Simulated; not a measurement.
**Two states of CoP**

```
CELL_PARAMETERS angstrom
2.62155 2.62155 5.24309
5.24309 2.62155 2.62155
2.62155 5.24309 2.62155
ATOMIC_POSITIONS crystal
Co 0.00000 0.00000 0.00000
Co 0.50000 0.50000 0.50000
P 0.12500 0.12500 0.12500
P 0.62500 0.62500 0.62500
```

Method: r2SCAN; PAW, plane waves to 500 eV, 6×6×6 Γ-centred mesh, fermi-dirac occupations (width 0.1 eV), atoms fixed.

State A: Co1 up, Co2 down (collinear spin). State B: Co1 up, Co2 up (collinear spin).

Which state is lower, and how do they differ?

State A is lower by 6.2 meV an atom at zero smearing; in free energy at this smearing B lies +5.4 meV an atom from A. So small a gap isn't resolved on this mesh where a state is a metal.

```tsv
state	free energy (meV/atom)	largest moment in a small sphere (μB)	net moment (μB/cell)	gap on mesh (eV)	pressure (GPa)	largest force (eV/Å)
A	0.0	1.24	0.00	metal	-12.8	0.16
B	5.4	0.95	1.70	metal	-14.6	0.03
```

Origin: a known structure type with other elements, at an estimated volume, so it need not be a known compound. Caveats: the k mesh is coarse if the cell is a metal; atoms or cell far from equilibrium.

Cost: of two timed runs behind this (inputs of 4 atoms), the shorter took 80 s of wall time and the longer 82 s, on one thread (processor not recorded). The program was a development build.
